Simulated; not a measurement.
# RaS (rocksalt): how the settings move a single-point run

Aim: see which settings change the result for RaS (rocksalt), by how much, and at what cost.

Method: reference: DFT r2SCAN, scalar-relativistic, plane waves, PAW.

1 further run of the same task is left out (it didn't finish).

## (1) The starting structure

It takes space group Fm-3m (No. 225, cubic). The conventional cell has a = 6.622 Å, b = 6.622 Å, c = 6.622 Å, α = 90.00°, β = 90.00°, γ = 90.00°. Around Ra (site symmetry m-3m) lie 6 S at 3.31 Å. S (site symmetry m-3m) is surrounded by 6 Ra at 3.31 Å.

As a file:

```cif
data_structure
_symmetry_space_group_name_H-M 'Fm-3m'
_symmetry_Int_Tables_number 225
_cell_length_a 6.6223
_cell_length_b 6.6223
_cell_length_c 6.6223
_cell_angle_alpha 90.000
_cell_angle_beta 90.000
_cell_angle_gamma 90.000
_cell_volume 290.43
loop_
_atom_site_label
_atom_site_type_symbol
_atom_site_symmetry_multiplicity
_atom_site_Wyckoff_symbol
_atom_site_fract_x
_atom_site_fract_y
_atom_site_fract_z
_atom_site_occupancy
Ra1 Ra 4 b 0.50000 0.00000 0.00000 1
S1 S 4 a 0.00000 0.00000 0.00000 1
```

## (2) Reference

input.yaml

```yaml
crystal:
  lattice:
    - [0.0, 3.311170473, 3.311170473]
    - [3.311170473, 0.0, 3.311170473]
    - [3.311170473, 3.311170473, 0.0]
  atoms:
    - { symbol: Ra, position: [0.5, 0.5, 0.5] }
    - { symbol: S, position: [0.0, 0.0, 0.0] }
basis:
  ecutwfc: 600
  ecutrho_ratio: 5
kpoints:
  mp_grid: { grid: [6, 6, 6] }
hamiltonian:
  xc: r2scan
scf:
  occupations: { method: gaussian, width: 0.05 }
output:
  forces: true
  stress: true
  eigenvalues: true
```

Launch:

```bash
> dft run input.yaml --threads 2 --pin off --max-ram 3072MiB --backend cpu --events-out ev --progress --plain --runs-dir out
```

The main lines of its log:

```text
[...]
Basis set: ecut = 600 eV, 2421 PW (Γ), exchange–correlation on 180×180×180 points (64 copies of the dense FFT grid, shifted against one another)
[...]
k-points: 16 of 216
[...]
SCF iter   1: F=—  HF=-16277.750520 eV  |F-HF|=—  |Δ(HF+E_count)|=         —  Δρ=2.30e-2  dr2=5.78e-1  dr2_τ=3.39e-3  ethr=2.21e-3  ⟨swp⟩=1.0  Hψ=2174  notcnv=0
preconditioner: auto → none  [insulator: Δε(μ)=2.442 eV  Ē_g=12.107 eV  σ=0.050 eV  W_gap=1.00  n_scr=14 (ndim 8)  ℏωp=16.3 eV  f_vac=0.000  D(μ)=0.00/eV (n_scr^D=0)  ε∞_Penn≈2.8]
SCF iter   2: F=—  HF=-16277.769454 eV  |F-HF|=—  |Δ(HF+E_count)|=   1.89e-2  Δρ=1.01e-2  dr2=9.99e-2  dr2_τ=2.60e-3  ethr=2.21e-3  ⟨swp⟩=3.0  Hψ=506  notcnv=0
[...]
SCF iter   6: F=—  HF=-16277.783633 eV  |F-HF|=—  |Δ(HF+E_count)|=   1.39e-5  Δρ=1.75e-5  dr2=1.54e-7  dr2_τ=7.31e-9  ethr=5.17e-8  ⟨swp⟩=2.0  Hψ=399  notcnv=0
SCF iter   7: F=-16277.783633 eV  HF=-16277.783633 eV  |F-HF|=4.53e-9  |Δ(HF+E_count)|=   3.66e-8  Δρ=2.58e-6  dr2=6.02e-9  dr2_τ=3.91e-10  ethr=3.85e-10  ⟨swp⟩=7.0  Hψ=1569  notcnv=0
[...]
SCF converged after 7 iterations
Free energy (F): -16277.783633 eV
[...]
E sigma→0 (E₀):  -16277.783633 eV
Fermi energy:    8.036007 eV
[...]
  P = ⅓ Tr σ = -0.0000 GPa (-0.000 kbar)
[...]
```

It took 3.1 s on 2 threads of AMD EPYC 7R43 (Zen 3), shared host; peak memory 0.87 GiB.

## (3) Changing settings: symmetry.detect false

input.yaml, as its differences from that of step 2:

```diff
@@ -8,2 +8,3 @@
     - { symbol: S, position: [0.0, 0.0, 0.0] }
+  symmetry: { detect: false }
 basis:
@@ -20,2 +21 @@
   stress: true
-  eigenvalues: true
```

Launch:

```bash
> dft run input.yaml --threads 2 --pin off --max-ram 3072MiB --backend cpu --events-out ev --progress --plain --runs-dir out
```

The program printed (excerpt; [...] marks lines left out):

```text
Warning: RAYON_NUM_THREADS=2 ignored (pool sized by the plan → 2); use --threads N
[...]
Pseudopotentials: kind: paw
Pseudopotential: Ra, paw, valence charge 20, recommended cutoff 540 eV (normal), Ra.paw
Pseudopotential: S, paw, valence charge 6, recommended cutoff 500 eV (meta_gga), S.paw
Functional definition: r2SCAN
[...]
Crystal: 2 atoms, lattice volume = 72.606 Å³
Basis set: ecut = 600 eV, 2421 PW (Γ), exchange–correlation on 180×180×180 points (64 copies of the dense FFT grid, shifted against one another)
Bands: 17, of which v1, the nominal top of the filled ones, is band 13 counted from 1 (12 counted from 0)
Symmetry: 1 space group operations
k-points: 112 of 216 (time reversal used)
[...]
SCF iter   1: F=—  HF=-16277.750520 eV  |F-HF|=—  |Δ(HF+E_count)|=         —  Δρ=2.30e-2  dr2=5.78e-1  dr2_τ=3.39e-3  ethr=2.21e-3  ⟨swp⟩=1.0  Hψ=15183  notcnv=0
[...]
SCF iter   7: F=-16277.783633 eV  HF=-16277.783633 eV  |F-HF|=4.49e-9  |Δ(HF+E_count)|=   3.68e-8  Δρ=2.58e-6  dr2=6.01e-9  dr2_τ=3.92e-10  ethr=3.85e-10  ⟨swp⟩=5.0  Hψ=7555  notcnv=0
[...]
SCF converged after 7 iterations
Free energy (F): -16277.783633 eV
[...]
E sigma→0 (E₀):  -16277.783633 eV
Fermi energy:    8.036007 eV
[...]
--- Forces (eV/Å), atoms counted from 1 ---
  atom   1  Ra    -0.00000002     0.00000033     0.00000015
  atom   2  S      0.00000000     0.00000010     0.00000011
[...]
--- Stress (GPa, compression-positive) ---
       -0.000000      -0.000000      -0.000000
       -0.000000      -0.000002      -0.000000
       -0.000000      -0.000000      -0.000001
  P = ⅓ Tr σ = -0.0000 GPa (-0.000 kbar)
```

It took 19 s on 2 threads of AMD EPYC 7R43 (Zen 3), shared host; peak memory 0.89 GiB.

Energy and cycle count are those of the reference, so the change (use of symmetry) left the result and the number of cycles as they were. Cost: 19 s against 3.1 s.

## (4) Changing settings: preconditioner resta, chi_scale 0.3

input.yaml, as its differences from that of step 2:

```diff
@@ -17,2 +17,4 @@
   occupations: { method: gaussian, width: 0.05 }
+  mixing: { preconditioner: resta }
+  initial_density: { chi_scale: 0.3 }
 output:
@@ -20,2 +22 @@
   stress: true
-  eigenvalues: true
```

Launch:

```bash
> dft run input.yaml --threads 2 --pin off --max-ram 3072MiB --backend cpu --events-out ev --progress --plain --runs-dir out
```

The program printed (excerpt; [...] marks lines left out):

```text
Warning: RAYON_NUM_THREADS=2 ignored (pool sized by the plan → 2); use --threads N
[...]
[... 4 set-up lines as earlier in the session ...]
[...]
Crystal: 2 atoms, lattice volume = 72.606 Å³
Basis set: ecut = 600 eV, 2421 PW (Γ), exchange–correlation on 180×180×180 points (64 copies of the dense FFT grid, shifted against one another)
Bands: 17, of which v1, the nominal top of the filled ones, is band 13 counted from 1 (12 counted from 0)
Symmetry: 48 space group operations
Space group: Fm-3m (ITA 225), of the structure as read, at distance tolerance 4.2e-5 Å
k-points: 16 of 216
[...]
SCF iter   1: F=—  HF=-16284.922018 eV  |F-HF|=—  |Δ(HF+E_count)|=         —  Δρ=1.14e-1  dr2=2.39e1  dr2_τ=2.30e-1  ethr=3.10e-3  ⟨swp⟩=9.9  Hψ=2129  notcnv=0
[...]
SCF iter   8: F=-16277.783633 eV  HF=-16277.783633 eV  |F-HF|=2.51e-9  |Δ(HF+E_count)|=   7.59e-8  Δρ=2.85e-6  dr2=9.53e-9  dr2_τ=4.37e-10  ethr=3.85e-10  ⟨swp⟩=5.0  Hψ=1073  notcnv=0
[...]
SCF converged after 8 iterations
Free energy (F): -16277.783633 eV
[...]
E sigma→0 (E₀):  -16277.783633 eV
Fermi energy:    8.036026 eV
[...]
--- Forces (eV/Å), atoms counted from 1 ---
  atom   1  Ra     0.00000000    -0.00000000     0.00000000
  atom   2  S     -0.00000000     0.00000000     0.00000000
[...]
--- Stress (GPa, compression-positive) ---
        0.000141       0.000000      -0.000000
        0.000000       0.000141      -0.000000
        0.000000       0.000000       0.000141
  P = ⅓ Tr σ = 0.0001 GPa (0.001 kbar)
```

It took 3 s on 2 threads of AMD EPYC 7R43 (Zen 3), shared host; peak memory 0.87 GiB.

With the changed mixing and start the energy agrees within 0.5 meV/atom. Cost: 8 SCF cycles against 7.

## (5) Changed: occupations.method cold, occupations.width 0.1, accuracy low

input.yaml, as its differences from that of step 2:

```diff
@@ -16,3 +16,3 @@
 scf:
-  occupations: { method: gaussian, width: 0.05 }
+  occupations: { method: cold, width: 0.1 }
 output:
@@ -20,2 +20,2 @@
   stress: true
-  eigenvalues: true
+accuracy: low
```

Launch:

```bash
> dft run input.yaml --threads 2 --pin off --max-ram 3072MiB --backend cpu --events-out ev --progress --plain --runs-dir out
```

The program printed (excerpt; [...] marks lines left out):

```text
settings of this run that can trade accuracy for cost: accuracy: low. Do not mix this run's numbers with those of runs without the same settings; the input reference describes each key
Warning: RAYON_NUM_THREADS=2 ignored (pool sized by the plan → 2); use --threads N
[...]
[... 4 set-up lines as earlier in the session ...]
[...]
Crystal: 2 atoms, lattice volume = 72.606 Å³
Basis set: ecut = 600 eV, 2421 PW (Γ), exchange–correlation on 135×135×135 points (27 copies of the dense FFT grid, shifted against one another)
Bands: 17, of which v1, the nominal top of the filled ones, is band 13 counted from 1 (12 counted from 0)
[... 1 set-up line as earlier in the session ...]
[...]
Free energy (F): -16277.783616 eV
[...]
E sigma→0 (E₀):  -16277.783616 eV
Fermi energy:    8.107523 eV
Step filling:    the computed levels leave a gap of 2.7810 eV = 27.8 smearing widths at the electron count; against every level under it full and every level over it empty, smearing changes F+E_penalty+E_count by -1.87e-88 meV and its σ→0 estimate by -7.99e-85 meV
[...]
--- Forces (eV/Å), atoms counted from 1 ---
  atom   1  Ra     0.00000000    -0.00000000    -0.00000000
  atom   2  S     -0.00000000     0.00000000     0.00000000
[...]
--- Stress (GPa, compression-positive) ---
        0.000003       0.000000       0.000000
        0.000000       0.000003      -0.000000
       -0.000000       0.000000       0.000003
  P = ⅓ Tr σ = 0.0000 GPa (0.000 kbar)
settings of this run that can trade accuracy for cost: accuracy: low. Do not mix this run's numbers with those of runs without the same settings; the input reference describes each key
```

Run time: 2.4 s. Hardware: 2 threads of AMD EPYC 7R43 (Zen 3), shared host; peak memory 0.66 GiB.

Changing the smearing and accuracy level hardly moves the energy: 0.0 meV/atom.

## (6) Changed: lower_state_search light

input.yaml, as its differences from that of step 2:

```diff
@@ -17,2 +17,3 @@
   occupations: { method: gaussian, width: 0.05 }
+  lower_state_search: light
 output:
@@ -20,2 +21,5 @@
   stress: true
-  eigenvalues: true
+  write_density: true
+  write_potential: true
+  elf: true
+  volumetric_format: npy
```

Launch:

```bash
> dft run input.yaml --threads 2 --pin off --max-ram 3072MiB --backend cpu --events-out ev --progress --plain --runs-dir out
```

The program printed (excerpt; [...] marks lines left out):

```text
Warning: RAYON_NUM_THREADS=2 ignored (pool sized by the plan → 2); use --threads N
[...]
[... 4 set-up lines as earlier in the session ...]
[...]
Crystal: 2 atoms, lattice volume = 72.606 Å³
Basis set: ecut = 600 eV, 2421 PW (Γ), exchange–correlation on 180×180×180 points (64 copies of the dense FFT grid, shifted against one another)
Bands: 17, of which v1, the nominal top of the filled ones, is band 13 counted from 1 (12 counted from 0)
[... 2 set-up lines as earlier in the session ...]
k-points: 16 of 216
[...]
SCF iter   1: F=—  HF=-16277.750520 eV  |F-HF|=—  |Δ(HF+E_count)|=         —  Δρ=2.30e-2  dr2=5.78e-1  dr2_τ=3.39e-3  ethr=2.21e-3  ⟨swp⟩=1.0  Hψ=2174  notcnv=0
[...]
SCF iter   7: F=-16277.783633 eV  HF=-16277.783633 eV  |F-HF|=4.52e-9  |Δ(HF+E_count)|=   3.66e-8  Δρ=2.58e-6  dr2=6.02e-9  dr2_τ=3.91e-10  ethr=3.85e-10  ⟨swp⟩=11.3  Hψ=2310  notcnv=0
[...]
SCF converged after 7 iterations
Free energy (F): -16277.783633 eV
[...]
E sigma→0 (E₀):  -16277.783633 eV
Fermi energy:    8.036007 eV
[...]
--- Forces (eV/Å), atoms counted from 1 ---
  atom   1  Ra     0.00000000     0.00000000    -0.00000000
  atom   2  S     -0.00000000     0.00000000    -0.00000000
[...]
--- Stress (GPa, compression-positive) ---
       -0.000001       0.000000       0.000000
        0.000000      -0.000001      -0.000000
       -0.000000       0.000000      -0.000001
  P = ⅓ Tr σ = -0.0000 GPa (-0.000 kbar)
--- Band table (eV; the first three rows and the last of 16) ---
  k-point 0: bands = ["-56.4552", "-56.4552", "-56.4552", "-56.4463", "-56.4463", "-21.9839", "-3.9686", "-3.1924", "-3.1924", "-3.1924", "6.6349", "6.6349", "6.6349", "10.1062", "11.3462", "11.3462", "11.3462"]
[...]
```

Run time: 3.6 s. Hardware: 2 threads of AMD EPYC 7R43 (Zen 3), shared host; peak memory 0.87 GiB.

The changed input (search for lower states) leaves the energy the same to the digits printed.

## (7) All runs together

```tsv
run	ending	energy change	pressure (GPa)	gap (eV)	force (eV/Å)	cycles	time
reference	converged	0	0.0	2.78	0.00	7	3.1 s
1: symmetry.detect false	converged	0.0 meV/atom	0.0	2.78	0.00	7	19 s
2: preconditioner resta, chi_scale 0.3	converged	0.0 meV/atom	0.0	2.78	0.00	8	3 s
3: occupations.method cold, occupations.width 0.1, accuracy low	converged	0.0 meV/atom (σ→0)	0.0	2.78	0.00	7	2.4 s
4: lower_state_search light	converged	0.0 meV/atom	0.0	2.78	0.00	7	3.6 s
```

Times don't compare one to one where runs were asked for different outputs or read a saved state (see the inputs); cycles may leave out searches for a lower state.

Residual by cycle in the longest SCF loop of each run; runs are numbered as in the table. The quantity is the density residual dr2, in eV.

```tsv
cycle	reference	run 1	run 2	run 3	run 4
1	0.578	0.578	23.9	0.578	0.578
2	0.0999	0.0999	1.07	0.0999	0.0999
3	0.0194	0.0194	0.24	0.0194	0.0194
4	4.8e-4	4.8e-4	0.0114	4.8e-4	4.8e-4
5	1.3e-5	1.3e-5	4.9e-4	1.3e-5	1.3e-5
6	1.5e-7	1.5e-7	1.2e-5	1.5e-7	1.5e-7
7	6.0e-9	6.0e-9	2.4e-7	6.0e-9	6.0e-9
8	-	-	9.5e-9	-	-
```

**Reading.** Of the converged runs whose energies compare with the reference's, none moves it noticeably. The gap of the reference lacks spin-orbit coupling, though the cell holds Ra.

The gaps are Kohn-Sham values of a semilocal functional, not quasiparticle or optical gaps. Such gaps usually fall short of the measured ones.
